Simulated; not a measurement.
Guessed and relaxed cells of In3Se2

The guess for In3Se2 was proposed by analogy with related compounds (P-6m2, No. 187). Its size is a guess.

start.cif

```cif
data_structure
_symmetry_space_group_name_H-M 'P-6m2'
_symmetry_Int_Tables_number 187
_cell_length_a 4.0500
_cell_length_b 4.0500
_cell_length_c 8.9000
_cell_angle_alpha 90.000
_cell_angle_beta 90.000
_cell_angle_gamma 120.000
_cell_volume 126.42
loop_
_atom_site_label
_atom_site_type_symbol
_atom_site_symmetry_multiplicity
_atom_site_Wyckoff_symbol
_atom_site_fract_x
_atom_site_fract_y
_atom_site_fract_z
_atom_site_occupancy
In1 In 2 i 0.66667 0.33333 0.15500 1
In2 In 1 d 0.33333 0.66667 0.50000 1
Se1 Se 2 g 0.00000 0.00000 0.30000 1
```

Computed with an electronic-structure code, DFT PBE, scalar-relativistic, plane waves, PAW. Cutoff 420 eV, Gaussian smearing, Γ-centred meshes. Cell and atoms relax first on a coarse mesh, the cell is then made exact in the group found at 0.06 to 0.08 Å, and last on a converged mesh; the steps can't lower the symmetry of their start. No spin polarisation.

end.cif

```cif
data_structure
_symmetry_space_group_name_H-M 'P-6m2'
_symmetry_Int_Tables_number 187
_cell_length_a 4.1595
_cell_length_b 4.1595
_cell_length_c 10.3000
_cell_angle_alpha 90.000
_cell_angle_beta 90.000
_cell_angle_gamma 120.000
_cell_volume 154.33
loop_
_atom_site_label
_atom_site_type_symbol
_atom_site_symmetry_multiplicity
_atom_site_Wyckoff_symbol
_atom_site_fract_x
_atom_site_fract_y
_atom_site_fract_z
_atom_site_occupancy
In1 In 2 i 0.66667 0.33333 0.14591 1
In2 In 1 d 0.33333 0.66667 0.50000 1
Se1 Se 2 g 0.00000 0.00000 0.28533 1
```

The symmetry stays P-6m2 (No. 187). The volume per atom grows by 22.1 %, from 25.3 to 30.9 Å³. The shortest distance goes from 2.67 Å (In–Se) to 2.80 Å (In–Se). The ratio c/a of the conventional cell changes by a factor of 1.13.

- Volume per atom: 30.87 Å³
- Density: 5.41 g/cm³
- Formation energy: −0.30 eV/atom
- Gap on the 12×12×4 mesh of the 5-atom cell: 0 eV (a metal)

Energies over the elements count from the elements' standard structures at the same level, with no fitted energy shifts.

The last run used Gaussian smearing of 0.10 eV. An odd number of electrons in the primitive cell allows no gap without spin; a larger cell or a magnetic state could open one. The reference form of Se is held partly by dispersion forces, which this level lacks. A structure relaxed within its symmetry needn't be a true minimum. Another cell of the same search, in R-3m, lies 86 meV/atom lower, so this cell isn't the stable form at this level.

Run times: 3 of the runs behind this (PBE cell relaxation; inputs of 5 atoms) took 34 s to 9.4 min of wall time each, on one thread of Arm Neoverse V1. Launch command: `dft run input.yaml --threads 1 --pin off --max-ram 2560MiB --backend cpu --events-out ev --progress --plain --runs-dir out`. The hosts were shared, and the program was a development build.
